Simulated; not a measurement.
The calculation used an electronic-structure code, DFT PBE, scalar-relativistic, plane waves, PAW. All cells share a 420 eV cutoff and Γ-centred k meshes spaced about 0.3 Å⁻¹ or finer (0.25 for metals, 2π included). No spin polarisation.

These are static total energies at zero pressure.

Compare these two cells of YSF, each relaxed at this level.

1.

```xyz
3
Lattice="3.8896 0.0000 0.0000 0.0000 3.8896 0.0000 0.0000 0.0000 4.3606" Properties=species:S:1:pos:R:3 pbc="T T T"
Y     1.9448    1.9448    0.0000
S     0.0000    0.0000    0.0000
F     1.9448    1.9448    2.1803
```

2.

```xyz
6
Lattice="3.9823 0.0000 0.0000 -1.9911 3.4488 0.0000 0.0000 0.0000 8.5421" Properties=species:S:1:pos:R:3 pbc="T T T"
Y     0.0000    2.2992    7.4430
Y     1.9911    1.1496    3.1719
S     0.0000    2.2992    1.6710
S     1.9911    1.1496    5.9420
F     0.0000    0.0000    3.6992
F     0.0000    0.0000    7.9702
```

Task: Which form is favoured at zero pressure, and by what margin per atom?

Result: Cell 1 is lower, by 9 meV/atom. Cell 1 has space group P4/mmm (No. 123), 22.0 Å³/atom and a gap of 1.05 eV on its mesh; cell 2 has space group P6_3mc (No. 186), 19.6 Å³/atom and a gap of 3.18 eV. Counting F or S atoms around Y (for each partner element, those within 1.25 times its shortest distance or 1.15 times the sum of covalent radii, where it is the nearest in units of that sum or under 1.3), cell 1 has Y 6 and cell 2 has Y 7. The lower one is the more open, so pressure narrows the difference. In cell 1, around Y lie 2 F at 2.18 Å and 4 S at 2.75 Å; S has 4 Y at 2.75 Å; around F lie 2 Y at 2.18 Å. In cell 2, Y is surrounded by 3 F at 2.36 Å and 4 S at 2.75–2.77 Å; S is surrounded by 4 Y at 2.75–2.77 Å and 6 F at 3.07–3.21 Å; F has 3 Y at 2.36 Å and 6 S at 3.07–3.21 Å. Both come from trial cells of a structure search, whose lowest cell (P4/nmm, 16.4 Å³/atom) lies 71 meV/atom below the lower of the two. The part of the Crystallography Open Database at hand lists YSF in space group No. 194, which no cell shown has.

Kohn–Sham gaps at this level usually fall short of measured ones. With atoms moved at random, cell 1 and cell 2 came back. Some candidate types were left out of the draw beforehand, so a known form may be missing.

Run times: 3 of the runs behind this (PBE cell relaxation; inputs of 3 to 6 atoms) took 15 to 38 s of wall time each, on one thread of Arm Neoverse V2. Launch command: `dft run input.yaml --threads 1 --pin off --max-ram 2560MiB --backend cpu --events-out ev --progress --plain --runs-dir out`. The hosts were shared, and the program was a development build.
